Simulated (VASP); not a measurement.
Set up this calculation in VASP 6.6.1, as the native input.

- Task: relaxation of the atoms
- Functional: PBE
- Potentials or basis: VASP PAW PBE potentials, release 64 (Sb_d_GW)
- Cutoff: 600 eV
- k mesh: 9 × 9 × 1
- Occupations: fermi-dirac, width 0.05 eV
- Spin: no spin polarisation
- Dipole correction: yes
- Atoms held fixed (from 0): [0]
- Further INCAR settings: ALGO = Normal; EDIFF = 1e-06; IBRION = 2; EDIFFG = -0.02; NSW = 40

The structure of Sb lies in POSCAR:

```
Sb
1.0
    3.1333400000      0.0000000000      0.0000000000
    0.0000000000      3.1333400000      0.0000000000
    0.0000000000      0.0000000000     31.3600000000
Sb
2
Selective dynamics
Direct
    0.0000000000      0.0000000000      0.2420100000  F F F
    0.0000000000      0.0000000000      0.3319700000  T T T
```

The cell was built by a generator and needn't be a form met in nature.

The input as run:

INCAR

```
SYSTEM = Sb
PREC     = Accurate       ! precision mode
ENCUT    = 600            ! plane-wave cutoff, eV
EDIFF    = 1E-6           ! SCF threshold, eV
ISMEAR   = -1             ! smearing method
SIGMA    = 0.05           ! smearing width, eV
LREAL    = .FALSE.        ! projectors in reciprocal space
LASPH    = .TRUE.         ! aspherical terms in the spheres
NELM     = 100            ! most SCF steps
ALGO     = Normal         ! electronic algorithm
ISIF     = 2              ! what is computed and relaxed
LWAVE    = .FALSE.        ! write WAVECAR
LCHARG   = .FALSE.        ! write CHGCAR
LDIPOL   = .TRUE.       
IDIPOL   = 3            
DIPOL    = 0.5 0.5 0.287
GGA      = PE             ! functional
IBRION   = 2              ! ionic algorithm
NSW      = 40             ! ionic steps
EDIFFG   = -0.02          ! ionic threshold
```

KPOINTS

```
Automatic mesh
0
G
  9 9 1
  0 0 0
```

Potentials or basis: VASP PAW PBE potentials, release 64 (Sb_d_GW).

Run with:

```sh
$ cat potpaw_PBE.64/Sb_d_GW/POTCAR > POTCAR
$ mpirun -np 1 vasp_std > vasp.out
```

It gave:

```yaml
Energy_gained_by_relaxing: 0.0 meV/atom
Ionic_steps: 3
Band_gap_on_the_k_mesh: none (metal or under the smearing width)
```

It took 6.7 min on 1 thread of Intel(R) Xeon(R) Platinum 8259CL CPU @ 2.50GHz (Skylake/Cascade Lake), with other jobs on the host, peak memory 0.54 GiB.
